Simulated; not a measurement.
Run, Rb2ZrCl6

The input, for the program (plane waves, PAW):

```yaml
crystal:
  lattice:
    - [0.0, 5.268917, 5.268917]
    - [5.268917, 0.0, 5.268917]
    - [5.268917, 5.268917, 0.0]
  atoms:
    - { symbol: Zr, position: [0.0, 0.0, 0.0] }
    - { symbol: Rb, position: [0.25, 0.25, 0.25] }
    - { symbol: Rb, position: [0.75, 0.75, 0.75] }
    - { symbol: Cl, position: [0.765, 0.235, 0.235] }
    - { symbol: Cl, position: [0.235, 0.765, 0.235] }
    - { symbol: Cl, position: [0.235, 0.765, 0.765] }
    - { symbol: Cl, position: [0.765, 0.235, 0.765] }
    - { symbol: Cl, position: [0.235, 0.235, 0.765] }
    - { symbol: Cl, position: [0.765, 0.765, 0.235] }
  symmetry: { tolerance: 0.0003 }
kpoints:
  mp_grid: { grid: [4, 4, 4], shift: [0, 0, 0] }
  band_path:
    path:
      - [0.0, 0.0, 0.0]
      - [0.5, 0.0, 0.5]
      - [0.625, 0.25, 0.625]
      - [0.375, 0.375, 0.75]
      - [0.0, 0.0, 0.0]
      - [0.5, 0.5, 0.5]
      - [0.5, 0.25, 0.75]
      - [0.5, 0.0, 0.5]
    npoints: 8
magnetization:
  spin_polarized: false
scf:
  occupations: { method: fermi_dirac }
  lower_state_search: "off"
  max_iter: 200
hamiltonian:
  pseudopotentials: { kind: paw }
  xc: pbe
basis:
  ecutwfc: 420
  fft_grid_basis: typed
output:
  forces: true
  stress: true
  eigenvalues: true
  bader: true
  populations: true
  elf: true
  write_potential: true
  volumetric_format: npy
  dos:
    e_range: [-12, 8]
    de: 0.05
    projected: { site_lists: { Cl: [Cl], Rb: [Rb], Zr: [Zr] } }
checkpoint:
  read: saved_state
```

The saved state is an earlier solution for the same cell, perhaps on another mesh. 

Parts of the output:

```
SCF iter   1: F=—  Δρ=2.24e-4  dr2=2.96e-4
SCF iter   2: F=—  Δρ=9.58e-5  dr2=4.41e-5
SCF iter   3: F=—  Δρ=2.93e-5  dr2=5.11e-6
SCF iter   4: F=—  Δρ=1.33e-5  dr2=6.87e-7
SCF iter   5: F=-17213.3546 eV  Δρ=2.83e-6  dr2=2.80e-8
Free energy (F): -17213.3546 eV
Harris-Foulkes:  -17213.3546 eV  (|F-HF|=8.05e-8)
Internal energy: -17213.3546 eV  (E = F + TS)
E sigma→0 (E₀):  -17213.3546 eV
Entropy (-TS):    0.0000 eV (-0.000 meV/atom)
Fermi energy:    3.1162 eV
--- Per-component energies (eV) ---
  E_band       = -557.1884
  E_kinetic    = 1682.9240
  E_local      = -4182.7047  (includes V_loc(G=0)·N_el)
  E_nonlocal   = 593.1294
  E_hartree    = 1340.6437
  E_xc         = -1067.0004
  E_vxc        = -1198.3325  (∫ρ·V_xc dr)
  E_paw        = -12144.2216  (= ΣΔE_a)
  E_vpaw       = -133.4936  (= ΣTr[D̂ρ^β])
  E_aug_tail   = 0.0006  (compensation charges beyond the density's cutoff)
  E_ewald      = -3436.1255
  E_smearing   =  0.0000  (= −TS)
--- Stress (GPa, compression-positive) ---
        0.0515       0.0000       0.0000
        0.0000       0.0515       0.0000
        0.0000       0.0000       0.0515
  P = ⅓ Tr σ = 0.0515 GPa (0.515 kbar)
--- Löwdin populations: 9 sites ---
  site symbol       q [e]
     0     Zr     10.9109
     1     Rb      8.2156
     2     Rb      8.2156
     3     Cl      7.4035
     4     Cl      7.4035
     5     Cl      7.4035
     6     Cl      7.4035
     7     Cl      7.4035
     8     Cl      7.4035
  spilling = 0.0033 (of n_electrons = 72.0000)
--- Bader charges: 9 sites ---
  site symbol  charge [e]  shift [e]
     0     Zr      2.3522     0.0011
     1     Rb      0.8972     0.0000
     2     Rb      0.8972     0.0000
     3     Cl     -0.6911     0.0002
     4     Cl     -0.6911     0.0002
     5     Cl     -0.6911     0.0002
     6     Cl     -0.6911     0.0002
     7     Cl     -0.6911     0.0002
     8     Cl     -0.6911     0.0002
```

Total energies depend on the potentials used, so only differences within one code and one set of settings carry meaning.

Origin: a known structure type with other elements, at an estimated volume, so it need not be a known compound.

The run behind this (9 atoms in its input) took 1.7 min (wall time) on one thread (processor not recorded). The program was a development build.
